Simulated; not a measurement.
# ThSi2Pt2: single run

Launch command:

```bash
dft run input.yaml --threads 1 --pin off --max-ram 2560MiB --backend cpu --events-out ev --progress --plain --runs-dir out
```

Input:

```yaml
crystal:
  lattice:
    - [0.0, 4.263051, 0.0]
    - [4.263051, 0.0, 0.0]
    - [2.131526, 2.131526, -5.17303]
  atoms:
    - { symbol: Si, position: [0.37, 0.37, 0.26] }
    - { symbol: Si, position: [0.63, 0.63, 0.74] }
    - { symbol: Th, position: [0.0, 0.0, 0.0] }
    - { symbol: Pt, position: [0.75, 0.25, 0.5] }
    - { symbol: Pt, position: [0.25, 0.75, 0.5] }
  symmetry: { tolerance: 0.0003 }
kpoints:
  mp_grid: { grid: [5, 5, 5], shift: [0, 0, 0] }
magnetization:
  Spin_polarized: false
scf:
  occupations: { method: fermi_dirac }
  max_iter: 60
hamiltonian:
  pseudopotentials: { kind: paw }
  xc: r2scan
basis:
  ecutwfc: 500
output:
  forces: true
  stress: true
  eigenvalues: true
```

Origin of the cell: a known structure type with other elements, at an estimated volume, so it need not be a known compound.

Output:

```
Error: YAML parse error: error: line 16 column 3: unknown field `Spin_polarized`, expected one of spin_polarized, noncollinear, spin_orbit, initial_magnetization, per_species, retry_lost_moments, magnetic_field, spin_locking, spin_spiral
  --> <input>:16:3
   |
14 |   mp_grid: { grid: [5, 5, 5], shift: [0, 0, 0] }
15 | magnetization:
16 |   Spin_polarized: false
   |   ^ unknown field `Spin_polarized`, expected one of spin_polarized, noncollinear, spin_orbit, initial_magnetization, per_species, retry_lost_moments, magnetic_field, spin_locking, spin_spiral
17 | scf:
18 |   occupations: { method: fermi_dirac }
   |
```

Why did it fail?

It holds a misspelt key: `magnetization.spin_polarized` typed as Spin_polarized. The input was rejected before any iteration.

Time and hardware: the run behind this (5 atoms in its input) lasted 0.01 s of wall time on one thread (processor not recorded). The program was a development build.
